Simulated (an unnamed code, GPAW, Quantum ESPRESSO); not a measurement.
# Photoemission of a SiC sheet with a substitutional Pt in every 6 sites, part 7 of 10

Wanted: the XPS lines and the band structure of a SiC sheet with a substitutional Pt in every 6 sites. Spin–orbit coupling is left out of the bands throughout.

unnamed code, Quantum ESPRESSO 7.5 and GPAW 26.7.0; DFT, PBE, plane-wave PAW, default files, scalar-relativistic (the session's first sound run).

So far. Step 4 (Bands, DOS and potential): The largest force component on a free atom is 0.027 eV/Å, so the atoms are at rest for these settings too. The starting moments died away, so the state found is non-magnetic. Step 5 (With PBEsol): No moment survives the cycle: this start ends non-magnetic.

### Step 8. Projected DOS and spectra (continued)

Level of this step: DFT, PBE, plane waves, ultrasoft GBRV pseudopotentials, scalar-relativistic (Quantum ESPRESSO).

Maxima picked by a test of local sharpness, so broad peaks and shoulders can be missing; peaks within 0.45 eV of a curve's cut are left out. Valence peaks, by row:

```
photon energy (eV)  binding energy (eV)  height (% of the maximum within 13 eV)  main shell  its share (%)
              21.2                8.149                                   10.71        C 2p          55.15
              21.2                4.149                                     100       Pt 5d          84.49
              21.2                3.299                                   88.97       Pt 5d          80.31
              21.2                2.599                                   37.39       Pt 5d          67.25
              21.2                1.699                                   21.33        C 2p          55.91
              21.2               0.7992                                   13.47       Pt 5d          67.17
                60                8.099                                   6.942       Pt 5d          67.39
                60                4.149                                     100       Pt 5d          95.65
                60                3.349                                   85.19       Pt 5d          95.09
                60                2.649                                   31.58       Pt 5d          90.54
                60                1.749                                   13.27       Pt 5d          79.24
                60               0.7992                                   12.16       Pt 5d          84.27
               900                13.55                                   5.711        C 2s          46.11
               900                12.55                                   4.961        C 2s          52.28
               900                8.099                                   9.066       Pt 5d             52
               900                4.149                                     100       Pt 5d          96.39
               900                3.349                                   83.87       Pt 5d          97.33
               900                2.649                                   30.59       Pt 5d          94.21
               900                1.749                                   11.86       Pt 5d          89.35
               900               0.7992                                   13.81       Pt 5d          74.77
              1487                13.55                                   4.042       Si 3s          43.84
              1487                8.099                                   8.001       Pt 5d          59.75
              1487                4.149                                     100       Pt 5d          97.75
              1487                3.349                                   84.12       Pt 5d          98.41
              1487                2.649                                   30.33       Pt 5d          96.35
              1487                1.749                                   11.49       Pt 5d          93.56
              1487               0.7992                                   12.95       Pt 5d          80.87
              8048                8.099                                   8.037       Pt 5d          59.23
              8048                4.149                                     100       Pt 5d          97.32
              8048                3.349                                   83.82       Pt 5d          98.33
              8048                2.649                                   30.57       Pt 5d          95.18
              8048                1.749                                    11.4       Pt 5d          93.85
              8048               0.7992                                      14       Pt 5d          74.47
```

Spectra as before, but with a recipe of its own (widths, and in some runs the light), which changes peak heights and what is resolved: Gaussian 0.1 eV, Lorentzian 0.05 eV plus 0.05 times the binding energy, unpolarised light, analyser at 60°, emission 75° from the normal, Fermi edge at 77 K; some photon energies differ too.

### Step 9. Quantum ESPRESSO: bands

The bands are solved at chosen points on the fixed potential, and their plane-wave coefficients give each state's weight in the small cell's zone.

Input file bands.in:

```
&control
  calculation = 'bands'
  prefix = 'pes'
  outdir = './tmp'
  pseudo_dir = './pp'
  verbosity = 'high'
  tefield = .true.
  dipfield = .true.
/
&system
  ibrav = 0
  nat = 6
  ntyp = 3
  ecutwfc = 40.0
  ecutrho = 200.0
  occupations = 'smearing'
  nbnd = 28
  smearing = 'fd'
  degauss = 0.0022
  nspin = 2
  starting_magnetization(1) = 0.019
  starting_magnetization(2) = 0.075
  edir = 3
  emaxpos = 0.98
  eopreg = 0.04
  eamp = 0.0
/
&electrons
  conv_thr = 3.6e-08
  mixing_beta = 0.3
  electron_maxstep = 120
  mixing_mode = 'local-TF'
  diago_full_acc = .true.
/
ATOMIC_SPECIES
Pt 195.0840 pt_pbe_v1.4.uspp.F.UPF
Si 28.0850 si_pbe_v1.uspp.F.UPF
C 12.0110 c_pbe_v1.2.uspp.F.UPF
CELL_PARAMETERS angstrom
 4.642500000 2.680348625 0.000000000
 -4.642500000 2.680348625 0.000000000
 0.000000000 0.000000000 14.601726066
ATOMIC_POSITIONS crystal
Pt 0.678034732 0.676445165 0.573018790
Si 0.306571444 0.305196359 0.499674465
C 0.340683903 -0.000235023 0.464356171
C 1.001340207 0.339653547 0.464324015
Si 0.676746366 0.991990421 0.464165304
Si 0.992230557 0.675464531 0.463105196
K_POINTS crystal
47
 0.00000000 0.00000000 0.00000000 1
 -0.05000000 0.00000000 0.00000000 1
 -0.10000000 0.00000000 0.00000000 1
 -0.15000000 0.00000000 0.00000000 1
 -0.20000000 0.00000000 0.00000000 1
 -0.25000000 0.00000000 0.00000000 1
 ! [... 39 more points ...]
 0.00000000 -0.10000000 0.00000000 1
 0.00000000 -0.05000000 0.00000000 1
```

Run with:

```sh
OMP_NUM_THREADS=1 mpirun -n 8 pw.x -nk 8 -in bands.in > bands.out
```

Output:

```text
[banner, memory and clock lines left out]
Program PWSCF v.7.5 starts

          URL

     Presently no symmetry can be used with electric field

     Atomic positions and unit cell read from directory:
     ./tmp/pes.save/

     G-vector sticks info

     bravais-lattice index     =            0
     lattice parameter (alat)  =      10.1302  a.u.
     unit-cell volume          =    2452.3022 (a.u.)^3
     number of atoms/cell      =            6
     number of atomic types    =            3
     number of electrons       =        36.00
     number of Kohn-Sham states=           28
     kinetic-energy cutoff     =      40.0000  Ry
     charge density cutoff     =     200.0000  Ry
     Exchange-correlation= SLA  PW   PBE  PBE
                           (   1   4   3   4   0   0   0)

     celldm(1)=  10.130250  celldm(2)=   0.000000  celldm(3)=   0.000000
     celldm(4)=   0.000000  celldm(5)=   0.000000  celldm(6)=   0.000000

     crystal axes: (cart. coord. in units of alat)
               a(1) = (   0.866025   0.500000   0.000000 )
               a(2) = (  -0.866025   0.500000   0.000000 )
               a(3) = (   0.000000   0.000000   2.723848 )

     reciprocal axes: (cart. coord. in units 2 pi/alat)
               b(1) = (  0.577350  1.000000 -0.000000 )
               b(2) = ( -0.577350  1.000000  0.000000 )
               b(3) = (  0.000000 -0.000000  0.367128 )

     PseudoPot. # 1 for Pt read from file:
     ./pp/pt_pbe_v1.4.uspp.F.UPF
     Pseudo is Ultrasoft + core correction, Zval = 16.0
     Generated by new atomic code, or converted to UPF format
     Using radial grid of  985 points,  6 beta functions with:
                l(1) =   0
                l(2) =   0
                l(3) =   1
                l(4) =   1
                l(5) =   2
                l(6) =   2
     Q(r) pseudized with  8 coefficients,  rinner =    1.300   1.300   1.300
                                                       1.300   1.300

     PseudoPot. # 2 for Si read from file:
     ./pp/si_pbe_v1.uspp.F.UPF
     Pseudo is Ultrasoft + core correction, Zval =  4.0
     Generated by new atomic code, or converted to UPF format
     Using radial grid of  899 points,  6 beta functions with:
                l(1) =   0
                l(2) =   0
                l(3) =   1
                l(4) =   1
                l(5) =   2
                l(6) =   2
     Q(r) pseudized with  8 coefficients,  rinner =    0.900   0.900   0.900
                                                       0.900   0.900

     PseudoPot. # 3 for C  read from file:
     ./pp/c_pbe_v1.2.uspp.F.UPF
     Pseudo is Ultrasoft + core correction, Zval =  4.0
     Generated by new atomic code, or converted to UPF format
     Using radial grid of  721 points,  4 beta functions with:
                l(1) =   0
                l(2) =   0
                l(3) =   1
                l(4) =   1
     Q(r) pseudized with  8 coefficients,  rinner =    1.100   1.100   1.100

     atomic species   valence    mass     pseudopotential
     Pt               16.00   195.08400     Pt( 1.00)
     Si                4.00    28.08500     Si( 1.00)
     C                 4.00    12.01100     C ( 1.00)

     Starting magnetic structure
     atomic species   magnetization
     Pt              0.019
     Si              0.075
     C               0.000

     No symmetry found

                                    s                        frac. trans.

      isym =  1     identity

 cryst.   s( 1) = (     1          0          0      )
                  (     0          1          0      )
                  (     0          0          1      )

 cart.    s( 1) = (  1.0000000  0.0000000  0.0000000 )
                  ( -0.0000000  1.0000000  0.0000000 )
                  (  0.0000000  0.0000000  1.0000000 )

   Cartesian axes

     site n.     atom                  positions (alat units)
         1        Pt     tau(   1) = (   0.0013766   0.6772399   1.5608163  )
         2        Si     tau(   2) = (   0.0011909   0.3058839   1.3610374  )
         3        C      tau(   3) = (   0.2952445   0.1702244   1.2648358  )
         4        C      tau(   4) = (   0.5730375   0.6704969   1.2647482  )
         5        Si     tau(   5) = (  -0.2730094   0.8343684   1.2643159  )
         6        Si     tau(   6) = (   0.2743274   0.8338475   1.2614283  )

   Crystallographic axes

     site n.     atom                  positions (cryst. coord.)
         1        Pt     tau(   1) = (  0.6780347  0.6764452  0.5730188  )
         2        Si     tau(   2) = (  0.3065714  0.3051964  0.4996745  )
         3        C      tau(   3) = (  0.3406839 -0.0002350  0.4643562  )
         4        C      tau(   4) = (  1.0013402  0.3396535  0.4643240  )
         5        Si     tau(   5) = (  0.6767464  0.9919904  0.4641653  )
         6        Si     tau(   6) = (  0.9922306  0.6754645  0.4631052  )

     number of k points=    47  Fermi-Dirac smearing, width (Ry)=  0.0022
                       cart. coord. in units 2pi/alat
        k(    1) = (   0.0000000   0.0000000   0.0000000), wk =   0.0212766
        k(    2) = (  -0.0288675  -0.0500000   0.0000000), wk =   0.0212766
        k(    3) = (  -0.0577350  -0.1000000   0.0000000), wk =   0.0212766
        k(    4) = (  -0.0866025  -0.1500000   0.0000000), wk =   0.0212766
        k(    5) = (  -0.1154701  -0.2000000   0.0000000), wk =   0.0212766
        k(    6) = (  -0.1443376  -0.2500000   0.0000000), wk =   0.0212766
        k(    7) = (  -0.1732051  -0.3000000   0.0000000), wk =   0.0212766
        k(    8) = (  -0.2020726  -0.3500000   0.0000000), wk =   0.0212766
        k(    9) = (  -0.2309401  -0.4000000   0.0000000), wk =   0.0212766
        k(   10) = (  -0.2598076  -0.4500000   0.0000000), wk =   0.0212766
        k(   11) = (   0.2886751   0.5000000   0.0000000), wk =   0.0212766
        k(   12) = (   0.2598076   0.4500000   0.0000000), wk =   0.0212766
        k(   13) = (   0.2309401   0.4000000   0.0000000), wk =   0.0212766
        k(   14) = (   0.2020726   0.3500000   0.0000000), wk =   0.0212766
        k(   15) = (   0.1732051   0.3000000   0.0000000), wk =   0.0212766
        k(   16) = (   0.1443376   0.2500000   0.0000000), wk =   0.0212766
[...]
cryst. coord.
[...]
k(   40) = (   0.0000000  -0.4000000   0.0000000), wk =   0.0212766
        k(   41) = (  -0.0000000  -0.3500000   0.0000000), wk =   0.0212766
        k(   42) = (   0.0000000  -0.3000000   0.0000000), wk =   0.0212766
        k(   43) = (   0.0000000  -0.2500000   0.0000000), wk =   0.0212766
        k(   44) = (   0.0000000  -0.2000000   0.0000000), wk =   0.0212766
[...]
-54.1745 -54.0642 -54.0163 -14.8830 -12.2568  -9.3170  -8.9896  -7.7763
    -6.7678  -6.4750  -5.7361  -4.9099  -4.8410  -4.0921  -4.0366  -3.3727
    -2.0866  -1.0051  -0.2417   0.4696   0.7112   0.7525   2.5073   3.2846
     3.5314   4.0380   4.8851   5.3815

          k =-0.1155-0.2000 0.0000 ( 10466 PWs)   bands (ev):

   -54.1745 -54.0642 -54.0163 -14.8056 -12.4219  -9.4250  -9.0247  -7.7159
    -6.5909  -6.2716  -5.6318  -4.9448  -4.8346  -4.0982  -4.0618  -3.3550
    -2.1883  -1.1711  -0.3486   0.3806   0.6754   0.7624   2.5894   3.3871
     3.6134   4.2435   4.8554   5.3523

          k =-0.1443-0.2500 0.0000 ( 10462 PWs)   bands (ev):

   -54.1745 -54.0642 -54.0163 -14.7091 -12.6082  -9.5420  -9.0828  -7.5732
[...]
3.6981   4.3734   4.7408   5.3314

          k =-0.1732-0.3000 0.0000 ( 10466 PWs)   bands (ev):

[...]
3.7955   4.3550   4.7869   5.1139

          k =-0.2021-0.3500 0.0000 ( 10496 PWs)   bands (ev):

[...]
3.9308   4.3064   4.7989   4.9530

          k =-0.2309-0.4000 0.0000 ( 10512 PWs)   bands (ev):

[...]
4.0138   4.3238   4.6695   5.0521

          k =-0.2598-0.4500 0.0000 ( 10482 PWs)   bands (ev):

[...]
4.0933   4.4900   4.6817   5.0125

          k = 0.2887 0.5000 0.0000 ( 10500 PWs)   bands (ev):

[...]
4.1517   4.5785   4.8222   4.8721

          k = 0.2598 0.4500 0.0000 ( 10482 PWs)   bands (ev):

[...]
4.0933   4.4900   4.6817   5.0125

          k = 0.2309 0.4000 0.0000 ( 10512 PWs)   bands (ev):

[...]
4.0138   4.3238   4.6695   5.0521

          k = 0.2021 0.3500 0.0000 ( 10496 PWs)   bands (ev):

[...]
3.9308   4.3064   4.7989   4.9530

          k = 0.1732 0.3000 0.0000 ( 10466 PWs)   bands (ev):

[...]
3.7955   4.3550   4.7869   5.1139

          k = 0.1443 0.2500 0.0000 ( 10462 PWs)   bands (ev):

[...]
3.6981   4.3734   4.7408   5.3314

          k = 0.1155 0.2000 0.0000 ( 10466 PWs)   bands (ev):

[...]
k = 0.0866 0.1500 0.0000 ( 10475 PWs)   bands (ev):

[...]
k = 0.0577 0.1000 0.0000 ( 10473 PWs)   bands (ev):

[...]
k = 0.0289 0.0500 0.0000 ( 10491 PWs)   bands (ev):

[...]
k = 0.0481 0.0278 0.0000 ( 10493 PWs)   bands (ev):

[...]
k = 0.0962 0.0556 0.0000 ( 10481 PWs)   bands (ev):

[...]
k = 0.1443 0.0833 0.0000 ( 10475 PWs)   bands (ev):

[...]
k = 0.1925 0.1111 0.0000 ( 10468 PWs)   bands (ev):

[...]
k = 0.2406 0.1389 0.0000 ( 10478 PWs)   bands (ev):

[...]
k =-0.0962-0.7222 0.0000 ( 10492 PWs)   bands (ev):

[...]
k =-0.0481-0.6944 0.0000 ( 10484 PWs)   bands (ev):

[...]
k =-0.0000-0.6667 0.0000 ( 10506 PWs)   bands (ev):

[...]
k = 0.0481-0.6389 0.0000 ( 10472 PWs)   bands (ev):

[...]
k = 0.0962-0.6111 0.0000 ( 10480 PWs)   bands (ev):

[...]
k = 0.1443-0.5833 0.0000 ( 10464 PWs)   bands (ev):

[...]
k = 0.1925-0.5556 0.0000 ( 10474 PWs)   bands (ev):

[...]
k = 0.2406-0.5278 0.0000 ( 10478 PWs)   bands (ev):

[...]
k = 0.2887-0.5000 0.0000 ( 10500 PWs)   bands (ev):

[...]
k = 0.2598-0.4500 0.0000 ( 10482 PWs)   bands (ev):

[...]
k = 0.2309-0.4000 0.0000 ( 10512 PWs)   bands (ev):

[...]
k = 0.2021-0.3500 0.0000 ( 10496 PWs)   bands (ev):

[...]
k = 0.1732-0.3000 0.0000 ( 10466 PWs)   bands (ev):

[...]
k = 0.1443-0.2500 0.0000 ( 10462 PWs)   bands (ev):

[...]
k = 0.1155-0.2000 0.0000 ( 10466 PWs)   bands (ev):

[...]
k = 0.0866-0.1500 0.0000 ( 10475 PWs)   bands (ev):

[...]
k = 0.0577-0.1000 0.0000 ( 10473 PWs)   bands (ev):

[...]
k = 0.0289-0.0500 0.0000 ( 10491 PWs)   bands (ev):

[...]
------ SPIN DOWN ----------

[...]
k =-0.0289-0.0500 0.0000 ( 10491 PWs)   bands (ev):

[...]
k =-0.0577-0.1000 0.0000 ( 10473 PWs)   bands (ev):

[...]
k =-0.0866-0.1500 0.0000 ( 10475 PWs)   bands (ev):

[...]
k =-0.1155-0.2000 0.0000 ( 10466 PWs)   bands (ev):

[...]
k =-0.1443-0.2500 0.0000 ( 10462 PWs)   bands (ev):

[...]
k =-0.1732-0.3000 0.0000 ( 10466 PWs)   bands (ev):

[...]
k =-0.2021-0.3500 0.0000 ( 10496 PWs)   bands (ev):

[...]
k =-0.2309-0.4000 0.0000 ( 10512 PWs)   bands (ev):

[...]
k =-0.2598-0.4500 0.0000 ( 10482 PWs)   bands (ev):

[...]
k = 0.0962 0.0556 0.0000 ( 10481 PWs)   bands (ev):

[...]
k = 0.1443 0.0833 0.0000 ( 10475 PWs)   bands (ev):

[...]
k = 0.1925 0.1111 0.0000 ( 10468 PWs)   bands (ev):

[...]
k = 0.2406 0.1389 0.0000 ( 10478 PWs)   bands (ev):

[...]
k = 0.2887 0.1667 0.0000 ( 10442 PWs)   bands (ev):

[...]
k = 0.3368 0.1944 0.0000 ( 10442 PWs)   bands (ev):

[...]
k = 0.3849 0.2222 0.0000 ( 10456 PWs)   bands (ev):

[...]
k = 0.4330 0.2500 0.0000 ( 10470 PWs)   bands (ev):

[...]
k =-0.0962-0.7222 0.0000 ( 10492 PWs)   bands (ev):

[...]
k =-0.0481-0.6944 0.0000 ( 10484 PWs)   bands (ev):

[...]
k =-0.0000-0.6667 0.0000 ( 10506 PWs)   bands (ev):

[...]
k = 0.0481-0.6389 0.0000 ( 10472 PWs)   bands (ev):

[...]
k = 0.2309-0.4000 0.0000 ( 10512 PWs)   bands (ev):

[...]
4.0258   4.3257   4.6671   5.0470

          k = 0.2021-0.3500 0.0000 ( 10496 PWs)   bands (ev):

[...]
3.9326   4.3100   4.8062   4.9510

          k = 0.1732-0.3000 0.0000 ( 10466 PWs)   bands (ev):

[...]
3.7957   4.3500   4.7886   5.1259

          k = 0.1443-0.2500 0.0000 ( 10462 PWs)   bands (ev):

[...]
3.6992   4.3628   4.7445   5.3401

          k = 0.1155-0.2000 0.0000 ( 10466 PWs)   bands (ev):

[...]
3.6152   4.2358   4.8621   5.3462

          k = 0.0866-0.1500 0.0000 ( 10475 PWs)   bands (ev):

[...]
-6.7618  -6.4741  -5.7391  -4.9110  -4.8390  -4.0912  -4.0338  -3.3756
    -2.0891  -1.0023  -0.2457   0.4858   0.6930   0.7544   2.5127   3.2830
     3.5333   4.0337   4.8977   5.3583

          k = 0.0577-0.1000 0.0000 ( 10473 PWs)   bands (ev):

   -54.1745 -54.0642 -54.0163 -14.9395 -12.1244  -9.2348  -8.9815  -7.7409
    -6.9376  -6.6628  -5.8168  -4.9096  -4.8219  -4.0911  -4.0151  -3.4032
    -2.0145  -0.8721  -0.1003   0.5673   0.6632   0.7993   2.4489   3.2108
     3.4644   3.8417   4.7469   5.5133

          k = 0.0289-0.0500 0.0000 ( 10491 PWs)   bands (ev):

   -54.1745 -54.0642 -54.0163 -14.9736 -12.0389  -9.1888  -8.9842  -7.6222
    -7.1206  -6.7913  -5.8651  -4.9189  -4.8018  -4.0905  -4.0055  -3.4245
    -1.9711  -0.8075   0.0855   0.5791   0.6349   0.8305   2.4119   3.1707
     3.4173   3.7098   4.6142   5.5695

     XML data file, pseudopotentials, collected wavefunctions

[key lines of the parts left out:]
Dipole field          0.0004 Ry au,
```

A(k,E), total, spin up over k along the path and E. Zero: valence-band maximum.

Ten even steps from '0' (0.02 eV⁻¹) to '9' (1.93 eV⁻¹), each cell a mean:
```
221111137998899974433344210012
111121112345554432111000000001
111012211123332101232111000001
000012221000000001234211100000
433210012333333343111321112454
432222223334554321222234455334
111122222232112222211233322211
112110011122222221000011112211
211111111100000011111233321112
112222111100000010000122222211
001110000111111111123210000000
222233223344544333332111122222
333334555555555555555433333333
333345676555555676545566543333
111246654433333335754444442111
113431111221212221111000023311
443123221011111000100000000244
322310001111111111133000001223
000000000000000000001300000010
443100000000000000000132123334
122221110000000000000014554321
000000000000000000000132210000
```
Columns: k along the path (Å⁻¹) from 0 to 3.20; rows upwards: E (eV) from -9.65 to 4.61.

(Part 7 of 10 ends here.)

[Logs are printed without paths, hosts, clocks, repeated set-up lines and the standing remarks that a program may print on its own settings, such as how far it seeks lower states.]

[Hosts, paths, dates, database ids (printed as entryN), source tags and the programs' standing remarks are cut or masked in the printed files.]

[Maps of the electrostatic potential energy from the unnamed code leave out the sawtooth potential of an applied field or a dipole correction, so their vacuum need not be flat; work functions include it.]
